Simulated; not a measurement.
Computed with DFT PBE, scalar-relativistic, plane waves, PAW. Settings: cutoff 420 eV, Γ-centred meshes spaced at most about 0.3 Å⁻¹, and about 0.25 Å⁻¹ or finer for metals (2π included), Gaussian smearing. No spin polarisation in the final relaxations.

All energies are static (0 K, no zero-point motion).

Two relaxed structures of GeSb₄Se:

A. Space group P4/mmm (No. 123), tetragonal, a = 4.424 Å, c = 9.001 Å. Ge is surrounded by 8 Sb at 3.09 Å; Sb has 2 Ge at 3.09 Å, 4 Sb at 3.13 Å and 2 Se at 3.22 Å; around Se lie 8 Sb at 3.22 Å.

B. Space group Cmmm (No. 65), orthorhombic, a = 9.956 Å, b = 9.978 Å, c = 3.731 Å. Ge is surrounded by 6 Sb at 2.74–2.79 Å; Sb on a site of symmetry m2m is surrounded by 2 Ge at 2.79 Å and 1 Se at 2.92 Å; Sb on a site of symmetry 2mm is surrounded by 1 Ge at 2.74 Å and 2 Se at 2.91 Å; Se has 6 Sb at 2.91–2.92 Å.

Question: Which is lower in energy, and by how much?

Answer: A is lower, by 209 meV/atom. A has space group P4/mmm (No. 123), 29.4 Å³/atom and no gap on its mesh; B has space group Cmmm (No. 65), 30.9 Å³/atom and no gap. Counting Ge or Sb atoms around Se (for each partner element, those within 1.25 times its shortest distance or 1.15 times the sum of covalent radii, where it is the nearest in units of that sum or under 1.3; the shortest distance is added where it is long for a bond), A has Se 8 from 3.2 Å and B has Se 6. The denser one is the lower, and pressure would at first widen the difference. Even the lower one lies +0.29 eV/atom against the reference forms of the elements (uncorrected), so neither is stable at this level. Both come from invented guesses. A third cell relaxed alike, in P6/mmm, lies 48 meV/atom below the lower of the two.

Spin–orbit coupling, which can matter for Sb, is left out. Cells relaxed within their symmetry can be saddle points.

Timing: 3 of the runs behind this (PBE cell relaxation; inputs of 6 atoms) took 2.5 to 3.5 min of wall time each, on one thread of Intel Xeon at 2.7 GHz. Launch command: `dft run input.yaml --threads 1 --pin off --max-ram 2560MiB --backend cpu --events-out ev --progress --plain --runs-dir out`. The hosts were shared with other jobs. The program was a development build.
